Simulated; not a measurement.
Level of theory: DFT PBE, scalar-relativistic, plane waves, PAW. All cells share a 420 eV cutoff and Γ-centred k meshes spaced at most about 0.3 Å⁻¹ (about 0.25 or finer for metals, 2π included). No spin polarisation.

These are static total energies at zero pressure.

Two relaxed structures of Ge₂Sb₂O:

A.

```xyz
5
Lattice="3.8700 0.0000 0.0000 -1.9350 3.3515 0.0000 0.0000 0.0000 8.1771" Properties=species:S:1:pos:R:3 pbc="T T T"
Ge    1.9350    1.1172    0.9891
Ge    0.0000    2.2344    7.1880
Sb    0.0000    2.2344    3.1152
Sb    1.9350    1.1172    5.0619
O     0.0000    0.0000    0.0000
```

B.

```xyz
5
Lattice="3.8417 0.0000 0.0000 -1.9209 3.3270 0.0000 0.0000 0.0000 8.0037" Properties=species:S:1:pos:R:3 pbc="T T T"
Ge    1.9209    1.1090    3.2448
Ge    0.0000    2.2180    4.7589
Sb    1.9209    1.1090    6.6041
Sb    0.0000    2.2180    1.3996
O     0.0000    0.0000    0.0000
```

Problem. Which placement of the atoms is lower in energy, and by how much?

Solution. A is lower, by 26 meV/atom. The two share one framework of sites and differ in which element sits where. A has space group P-3m1 (No. 164), 21.2 Å³/atom and no gap on its mesh; B has space group P-3m1 (No. 164), 20.5 Å³/atom and no gap. Counting Ge or Sb atoms around O (for each partner element, those within 1.25 times its shortest distance or 1.15 times the sum of covalent radii, where it is the nearest in units of that sum or under 1.3; the shortest distance is added where it is long for a bond), A has O 6 from 2.4 Å and B has O 6 from 2.6 Å. A holds Sb–Sb nets (shortest 2.96 Å); in B the shortest Sb–Sb distance is 3.57 Å. The lower one is the more open, so pressure narrows the difference. Even the lower one lies +0.08 eV/atom against the reference forms of the elements (uncorrected), a margin that errors in the energy of the gaseous reference can exceed. In A, around Ge lie 3 O at 2.44 Å, 3 Ge at 2.98 Å and 3 Sb at 3.08 Å; around Sb lie 3 Sb at 2.96 Å and 3 Ge at 3.08 Å; O is surrounded by 6 Ge at 2.44 Å. In B, Ge has 3 Ge at 2.69 Å and 3 Sb at 2.89 Å; Sb has 3 O at 2.62 Å and 3 Ge at 2.89 Å; O has 6 Sb at 2.62 Å. Both come from invented guesses. The lowest form computed isn't among them: it has space group P4/mmm (No. 123), 21.3 Å³/atom and lies 253 meV/atom below the best shown.

For metals, differences of a few meV/atom aren't resolved. Spin–orbit coupling, which can matter for Sb, is left out. The zero gap of P-3m1 at 20.5 Å³/atom may come from the functional, which often closes small gaps.
